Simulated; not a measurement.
Structures of RbW: which is lowest?

Plane-wave DFT with scalar-relativistic PAW potentials, cutoff 420 eV, Γ-centred meshes chosen by cell and gap, Gaussian smearing with energies taken to zero width. Every cell was relaxed (cell and atoms) in a run of its own, within the symmetry of its start. Functional: PBE.

Relaxed structures (starts from databases or built by putting these elements on another compound's sites):
A. Fd-3m, 4 atoms in the computed cell, a = 7.238 Å; sites (symmetry × multiplicity) Rb -43m × 8, W -43m × 8; start: built
B. P4/mmm, 4 atoms in the computed cell, a = 2.804 Å, c = 6.381 Å; sites (symmetry × multiplicity) Rb 4/mmm × 1, W 4/mmm × 1; start: built

Task: Rank them by energy. Could pressure change the order?

Result:
```csv
structure,group,E − E(lowest) (meV/atom),V (Å³/atom),gap on mesh (eV)
B,P4/mmm,0.0,25.08,0.00
A,Fd-3m,325,23.70,0.00
```

B is lowest, 325 meV/atom under A. A is denser by 1.38 Å³/atom, so pressure favours it: ΔE/ΔV, with ΔE in eV and 1 eV/Å³ = 160.2 GPa, gives about 38 GPa for equal enthalpy if both cells were rigid; at such pressures compression changes ΔV much, so this is a scale only. Other structures may lie lower than all of these, and vibrations aren't counted.

Spin-orbit coupling is left out, which matters for the bands of heavy elements.

Timing: of two timed runs behind this (PBE cell relaxation; inputs of 4 atoms), the shorter took 33 s of wall time and the longer 3 min, on one thread of Arm Neoverse V2. Launch command: `dft run input.yaml --threads 1 --pin off --max-ram 2560MiB --backend cpu --events-out ev --progress --plain --runs-dir out`. The hosts were shared, so the times are rough. The program was a development build.
